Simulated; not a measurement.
All numbers below come from DFT PBE, scalar-relativistic, plane waves, PAW. All cells share a 420 eV cutoff and Γ-centred k meshes spaced about 0.3 Å⁻¹ or finer (0.25 for metals, 2π included). No spin polarisation.

All energies are static (0 K, no zero-point motion).

Compare these two cells of Al2GaN3, each relaxed at this level.

A.

```xyz
6
Lattice="-1.5743 4.7223 2.2235 1.5743 -4.7223 2.2235 1.5743 4.7223 -2.2235" Properties=species:S:1:pos:R:3 pbc="T T T"
Al    1.5743    1.5835    2.2225
Al    1.5743   -1.5835    2.2225
Ga    0.0000    0.0000    0.0012
N     1.5743    3.1066   -1.0805
N     0.0000    1.6157    1.1430
N     0.0000    4.7223    1.0500
```

B.

```xyz
6
Lattice="3.1477 0.0000 0.0000 -1.5739 2.7260 0.0000 0.0000 0.0000 7.7114" Properties=species:S:1:pos:R:3 pbc="T T T"
Al    1.5739    0.9087    5.1186
Al    0.0000    1.8174    2.5893
Ga    0.0000    0.0000    0.0032
N     1.5739    0.9087    7.0159
N     0.0000    1.8174    4.4986
N     0.0000    0.0000    1.9808
```

Problem. Which arrangement of the elements on these sites is preferred, and by what margin?

Solution. A is lower, by 5 meV/atom. The two share one framework of sites and differ in which element sits where. A has Al and Ga ordered on zinc blende sites, space group Imm2 (No. 44), 11.0 Å³/atom and a gap of 3.06 eV on its mesh; B has Al and Ga ordered on zinc blende sites, space group P3m1 (No. 156), 11.0 Å³/atom and a gap of 2.82 eV. Counting N atoms around Al and Ga (those within 1.25 times the shortest such distance or 1.15 times the sum of covalent radii), A and B both have Al 4, Ga 4. In A, Al has 4 N at 1.90–1.91 Å; around Ga lie 4 N at 1.96–1.98 Å; N on a site of symmetry m is surrounded by 3 Al at 1.90–1.91 Å and 1 Ga at 1.98 Å; 1 more site not described. In B, Al on its first site has 4 N at 1.90–1.92 Å; Ga has 4 N at 1.95–1.98 Å; N on its first site is surrounded by 1 Al at 1.90 Å and 3 Ga at 1.95 Å; 3 more sites not described. Both come from trial cells of a structure search, whose lowest cell (Cmc2_1, 11.0 Å³/atom) lies 14 meV/atom below the lower of the two.

Kohn–Sham gaps at this level usually fall short of measured ones. Cells relaxed within their symmetry can be saddle points.

Timing: 3 of the runs behind this (PBE cell relaxation; inputs of 6 to 12 atoms) took 1.8 to 4 min of wall time each, on one thread of Arm Neoverse N1. Launch command: `dft run input.yaml --threads 1 --pin off --max-ram 2560MiB --backend cpu --events-out ev --progress --plain --runs-dir out`. The hosts were shared, so the times are rough. The program was a development build.
